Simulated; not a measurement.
Method: DFT PBE, scalar-relativistic, plane waves, PAW. All cells share a 420 eV cutoff and Γ-centred k meshes spaced at most about 0.3 Å⁻¹ (about 0.25 or finer for metals, 2π included). No spin polarisation in the final relaxations.

These are static total energies at zero pressure. All come from trial cells, and lower structures may exist.

Question: Which of these relaxed structures of Si2As is the lowest in energy?
A. Space group P6_3/mmc (No. 194), hexagonal, a = 4.695 Å, c = 5.259 Å. Si on a site of symmetry -3m has 2 Si at 2.63 Å, 6 As at 3.01 Å and 6 Si at 3.01 Å; around Si on a site of symmetry -6m2 lie 5 As at 2.63–2.71 Å and 6 Si at 3.01 Å; around As lie 5 Si at 2.63–2.71 Å and 6 Si at 3.01 Å.
B. Space group P4/nmm (No. 129), tetragonal, a = 3.593 Å, c = 7.919 Å. Around Si on a site of symmetry -4m2 lie 4 Si at 2.54 Å and 4 Si at 3.00 Å; around Si on a site of symmetry 4mm lie 5 As at 2.58–2.65 Å and 4 Si at 3.00 Å; around As lie 5 Si at 2.58–2.65 Å.
C. Space group P4/nmm (No. 129), tetragonal, a = 3.281 Å, c = 10.151 Å. Around Si on its first site lie 4 Si at 2.61 Å, 4 As at 2.68 Å and 5 Si at 3.18–3.28 Å; Si on its second site has 1 As at 2.53 Å, 4 Si at 2.61 Å and 9 Si at 3.05–3.28 Å; As has 5 Si at 2.53–2.68 Å.
D. Space group P6_3/mmc (No. 194), hexagonal, a = 3.687 Å, c = 10.444 Å. Si has 1 Si at 2.34 Å and 3 As at 2.57 Å; around As lie 6 Si at 2.57 Å.

Answer: B. It has space group P4/nmm (No. 129); the next, C, with space group P4/nmm (No. 129), lies 20 meV/atom higher. Counting As atoms around Si (those within 1.25 times the shortest such distance or 1.15 times the sum of covalent radii; the shortest distance is added where it exceeds 1.18 times the sum of covalent radii; a slash parts the counts of unlike sites), the lowest has Si 4 from 3.4 Å/5 and the next has Si 1/4. The lowest holds Si–Si nets (shortest 2.54 Å); in the next the shortest Si–Si distance is 2.61 Å, near bonding range too. Even the lowest lies +0.43 eV/atom against the elements.

Weakly bound directions are ill-defined at this level, which has no dispersion term (P4/nmm at 18.2 Å³/atom), and this can change margins and order among such cells. Cells relaxed within their symmetry can be saddle points. Some candidate types were left out of the draw beforehand, so a known form may be missing.

Cost: 4 of the runs behind this (PBE cell relaxation; inputs of 6 atoms) needed 28 s to 2.1 min of wall time each, on one thread of Intel Xeon 6975P-C (Granite Rapids). Launch command: `dft run input.yaml --threads 1 --pin off --max-ram 2560MiB --backend cpu --events-out ev --progress --plain --runs-dir out`. The hosts were shared with other jobs. The program was a development build.
